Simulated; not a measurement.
## What DFT gives for Hf$_{4}$Cu$_{4}$GeP$_{3}$

```xyz
12
Lattice="5.9137 3.2022 -0.0752 -3.9463 6.4111 0.0445 -0.0790 -0.0040 5.9212" Properties=species:S:1:pos:R:3 pbc="T T T"
P    -0.1169    2.0942    1.2405
P    -1.9147    5.1967    1.2857
P     3.9470    2.3030    1.2841
Ge    1.9889    5.3385    1.2863
Cu    0.0897    2.1085    3.8416
Cu   -1.9635    5.3287    3.6811
Cu    0.1532    8.5268    3.6795
Cu    1.7891    5.1589    3.7748
Hf    0.0694    0.1204    0.0593
Hf    3.8313    6.1501    0.0651
Hf   -0.0393    6.5023    5.7666
Hf    2.0330    2.9383    0.1995
```

The numbers come from plane-wave PAW DFT: PBE, no spin polarisation, 420 eV, 3×3×3 (shifted by 0.5, 0, 0.5 steps) k points, fermi-dirac occupations (width 0.1 eV). Nothing was relaxed.

(1) Where is the largest force?

(2) Describe some of the short contacts.

(3) Which element gives electrons and which takes them?

(4) Is there a gap?

Origin: a cell with a point defect, so it need not be a known compound. Caveats: the k mesh is coarse if the cell is a metal; atoms or cell far from equilibrium.

Answers

(1) The largest is on Hf10: 4.10 eV/Å, components (1.50, 1.96, -3.28). It makes 150° with the line to a nearest neighbour, Ge4 at 2.35 Å, pointing away from it.

(2) Ge–Hf at 2.35 Å: least valence density 0.64 e/Å³ and ELF 0.48 there. Ge–Cu at 2.50 Å: least valence density 0.35 e/Å³ and ELF 0.46 there. P–Hf at 2.29 Å is left out, since its least density falls inside a PAW sphere. P–Cu at 2.36 Å is left out, since its least density falls inside a PAW sphere. Both are smooth PAW fields, read partly inside the augmentation spheres.

(3) Bader charges in e: Hf +1.42 to +1.52, Cu -0.37 to -0.21, Ge -0.96, P -1.26 to -1.21. In the mean Hf gives up most and P takes most.

(4) It is a metal, with about 4.6 states/eV a cell as the mean within 0.25 eV of the Fermi level, mostly Hf d (52 %).

The run behind this (12 atoms in its input) needed 3.6 min of wall time on 2 threads (processor not recorded). The program was a development build.
